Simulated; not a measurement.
The calculation used DFT PBE, scalar-relativistic, plane waves, PAW. Cutoff 420 eV, Γ-centred 6×6×6 mesh (9-atom cell), Gaussian smearing of 0.02 eV, no spin polarisation.

The zero of energy is the elements' standard structures at the same level; no fitted shifts are applied.

Task: Propose a candidate for a trigonal narrow-gap semiconductor with formula Hf₂ZrSe₆, with a gap near 0.5 eV, a formation energy near −1.35 eV/atom and a density near 5.9 g/cm³, in a cell of 9 atoms. Its symmetry should be R-3 (No. 148).

Result: Hf₂ZrSe₆, space group R-3 (No. 148). Around Zr lie 6 Se at 2.71 Å and 6 Hf at 3.78 Å; Hf has 6 Se at 2.69 Å, 3 Zr at 3.78 Å and 3 Hf at 3.78 Å; around Se lie 2 Hf at 2.69 Å and 1 Zr at 2.71 Å.

Space group R-3:H (No. 148). a = 6.550 Å, b = 6.550 Å, c = 20.992 Å, α = 90.00°, β = 90.00°, γ = 120.00°
| atom | site | symmetry | x | y | z |
| --- | --- | --- | --- | --- | --- |
| Zr | 3b | -3. | 0.3333 | 0.6667 | 0.1667 |
| Hf | 6c | 3. | 0.0000 | 0.0000 | 0.1667 |
| Se | 18f | 1 | 0.9978 | 0.6667 | 0.2418 |

- Volume per atom: 28.9 Å³
- Density: 5.9 g/cm³
- Formation energy: −1.348 eV/atom
- Gap on the 6×6×6 mesh of the 9-atom cell: 0.50 eV

It was reached by relaxing an invented guess, and it needn't be the stable form of this composition. The answer needn't be unique; the calculation gave this one.

No dispersion correction is applied, so the spacing and binding between layers, chains or molecules are poorly described. Spin–orbit coupling, which can matter for Hf, is left out. Kohn–Sham gaps at this level usually fall short of measured ones. The reference form of Se is held partly by dispersion forces, which this level lacks. A structure relaxed within its symmetry needn't be a true minimum.

Wall times with 9 atoms in the input, where recorded: PBE single point, 9.1 s; PBE cell relaxation (3 runs), 1.7 to 7.9 min each. They ran on one thread of Arm Neoverse V1. Launch command: `dft run input.yaml --threads 1 --pin off --max-ram 2560MiB --backend cpu --events-out ev --progress --plain --runs-dir out`. Each time covers all that its run computed. The hosts were shared, and the program was a development build.
